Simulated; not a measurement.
Computed with DFT PBE, scalar-relativistic, plane waves, PAW. All cells share a 420 eV cutoff and Γ-centred k meshes spaced at most about 0.3 Å⁻¹ (about 0.25 or finer for metals, 2π included). No spin polarisation in the final relaxations.

Temperature and zero-point effects are left out. All come from trial cells, and lower structures may exist.

Question: Order these relaxed structures of ZnSn2N3 by energy, lowest first, with the energy over the lowest of them.
A.

```
Zn Sn N
1.0
     5.85918    0.00000    0.00000
    -2.92959    5.07420    0.00000
     0.00000    0.00000    2.94663
Zn Sn N
1 2 3
Direct
  0.00000 0.00000 0.00000
  0.33333 0.66667 0.00000
  0.66667 0.33333 0.00000
  0.50000 0.00000 0.50000
  0.50000 0.50000 0.50000
  0.00000 0.50000 0.50000
```

B.

```
Zn Sn N
1.0
     3.32064    0.00000    0.00000
     0.32161    5.46688    0.00000
     1.28194    0.34087    9.69558
Zn Sn N
2 4 6
Direct
  0.42784 0.47403 0.49452
  0.82336 0.03841 0.99181
  0.65430 0.93368 0.30696
  0.36950 0.43412 0.83480
  0.24305 0.50826 0.14985
  0.96250 0.94869 0.62652
  0.50731 0.11784 0.50311
  0.73362 0.75155 0.10570
  0.76286 0.24592 0.17165
  0.45487 0.68055 0.65945
  0.15759 0.68955 0.35495
  0.90321 0.17740 0.80068
```

C.

```
Zn Sn N
1.0
     3.06247   -4.44270    0.00000
     3.06247    4.44270    0.00000
     0.00000    0.00000    3.43937
Zn Sn N
1 2 3
Direct
  0.00000 0.00000 0.00000
  0.50000 0.00000 0.50000
  0.00000 0.50000 0.50000
  0.50000 0.50000 0.50000
  0.79493 0.20507 0.00000
  0.20507 0.79493 0.00000
```

D.

```
Zn Sn N
1.0
     2.97196    1.71586    2.75411
    -2.97196    1.71586    2.75411
     0.00000   -3.43172    2.75411
Zn Sn N
1 2 3
Direct
  0.00000 0.00000 0.00000
  0.67400 0.67400 0.67400
  0.32600 0.32600 0.32600
  0.00000 0.50000 0.00000
  0.50000 0.00000 0.00000
  0.00000 0.00000 0.50000
```

Answer: B (0 meV/atom), D (663 meV/atom), C (706 meV/atom), A (758 meV/atom). Forms: B P1; D R-3m; C Cmmm; A P6/mmm. Counting N atoms around Sn and Zn (those within 1.25 times the shortest such distance or 1.15 times the sum of covalent radii; a plus sign parts nearer from farther groups; the shortest distance is added where it is long for a bond; a slash parts the counts of unlike sites): B has Zn 3, Sn 3/5; D has Zn 6, Sn 3; C has Zn 2, Sn 4+2; A has Zn 12 from 3.3 Å, Sn 6. Even the lowest lies +0.28 eV/atom against the elements.

In R-3m, Cmmm, P6/mmm an odd number of electrons in the primitive cell allows no gap without spin; a larger cell or a magnetic state could open one. A magnetic state wasn't ruled out in cells without spin, among them P6/mmm. Cells relaxed within their symmetry can be saddle points. The P1 cell of ZnSn2N3 came from shaking the P6/mmm one. Some structure types and database cells were kept out of the candidates from the start, so a known form may be missing.

Cost: 4 of the runs behind this (PBE cell relaxation; inputs of 6 to 12 atoms) took 52 s to 12 min of wall time each, on one thread of Intel Xeon at 2.7 GHz. Launch command: `dft run input.yaml --threads 1 --pin off --max-ram 2560MiB --backend cpu --events-out ev --progress --plain --runs-dir out`. The hosts were shared, so the times are rough. The program was a development build.
